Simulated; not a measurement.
A series in volume per atom on LaTl3

All results are calculated. Plane-wave density functional theory, PAW datasets, Gaussian smearing 0.05 eV: one cell with all forces under 0.002 eV/angstrom; stress (xx yy zz yz xz xy) and pressure positive in compression; spin moments; energy counted from the lowest of this functional's runs near zero pressure.

Cell of the first row (space group Pm-3m, No. 221):
```
CELL_PARAMETERS angstrom
4.73170 0.00000 0.00000
0.00000 4.73170 0.00000
0.00000 0.00000 4.73170
ATOMIC_POSITIONS crystal
La 0.00000 0.00000 0.00000
Tl 0.00000 0.50000 0.50000
Tl 0.50000 0.50000 0.00000
Tl 0.50000 0.00000 0.50000
```

Settings of every row: functional PBEsol; exact exchange fraction 0; fraction rule fixed; exchange screening 0 Å⁻¹; dispersion none; spin treatment none; moment partition spheres; spin axis none; wave cutoff 420 eV; k mesh 6x6x6; SCF start atoms; lower state search light; symmetry use detected.

Atom first moment, atom hubbard u: 0 on all atoms.

Limits: no spin-orbit coupling, which matters for these elements.

| row | volume per atom (Å³) | energy above zero pressure cell (meV per atom) | pressure (GPa) |
| --- | --- | --- | --- |
| 1 | 26.484 | 8.2 | 2.47 |
| 2 | 27.036 | ? | ? |
| 3 | 27.52 | 0.03 | 0.14 |
| 4 | 27.588 | 0 | 0 |
| 5 | 27.631 | 0 | -0.08 |
| 6 | 28.139 | 1.81 | -1.03 |
| 7 | 28.691 | 6.97 | -1.94 |

Question: what energy above zero pressure cell and pressure should row 2 give?

Worked fit of energy above zero pressure cell. Take u = (V_r/V)^(2/3) − 1 with V_r = 27.61 Å³ an atom, which is twice the finite (Eulerian) strain; such expansions in the strain, on which the Birch-Murnaghan equation of state is built, carry the rest volume and the bulk modulus. The shown rows have u = 0.02815, 0.00218, 0.00053, -0.00051, -0.01257, -0.02528. Least squares give energy above zero pressure cell = 0.005 − 7.73 × u + 10612 × u² meV per atom; a straight line predicts inner rows, each left out in turn, worse (root mean square 3 against 0.023 meV per atom). The rows lie off it by 0.00, -0.01, 0.00, -0.01, 0.03, -0.01. Its lowest point lies at u = 0.0004, or V = 27.59 Å³ an atom, and the curvature there gives the bulk modulus at fixed shape and fractions, B = (4/9)(1 + u)² E″(u)/V = 54.8 GPa. The withheld row has u = 0.0141, so the fit gives 0.005 − 7.73 × (0.0141) + 10612 × (0.0141)² = 2.01 meV per atom.

The calculation gave 1.96 meV per atom. The fit lies 0.05 meV per atom (2.6 % of the value, 0.61 % of the column's range) above it; its largest miss of a shown row is 0.03 meV per atom.

Worked fit of pressure. Take u = (V_r/V)^(2/3) − 1 with V_r = 27.61 Å³ an atom, which is twice the finite (Eulerian) strain; such expansions in the strain, on which the Birch-Murnaghan equation of state is built, carry the rest volume and the bulk modulus. The shown rows have u = 0.02815, 0.00218, 0.00053, -0.00051, -0.01257, -0.02528. Least squares give pressure = −0.041 + 81.8 × u + 263 × u² GPa; a straight line predicts inner rows, each left out in turn, worse (root mean square 0.075 against 0.0031 GPa). All shown rows lie on it to the printed digit. The pressure vanishes at u = 0.0005, or V = 27.59 Å³ an atom, and there the bulk modulus at fixed shape and fractions is B = −V dP/dV = (2/3)(1 + u) dP/du = 54.7 GPa. The withheld row has u = 0.0141, so the fit gives −0.041 + 81.8 × (0.0141) + 263 × (0.0141)² = 1.16 GPa.

The calculation gave 1.16 GPa. The fit meets it to the printed digit.

Cost: 7 timed runs behind this (PBEsol single point; inputs of 4 atoms) took 0.64 to 0.73 s of wall time each (median 0.69 s), on 4 threads of Intel Xeon 6975P-C (Granite Rapids). Launch command: `dft run input.yaml --threads 4 --pin off --max-ram 6144MiB --backend cpu --events-out ev --progress --plain --runs-dir out`. The hosts were shared, so the times are rough. The program was a development build.
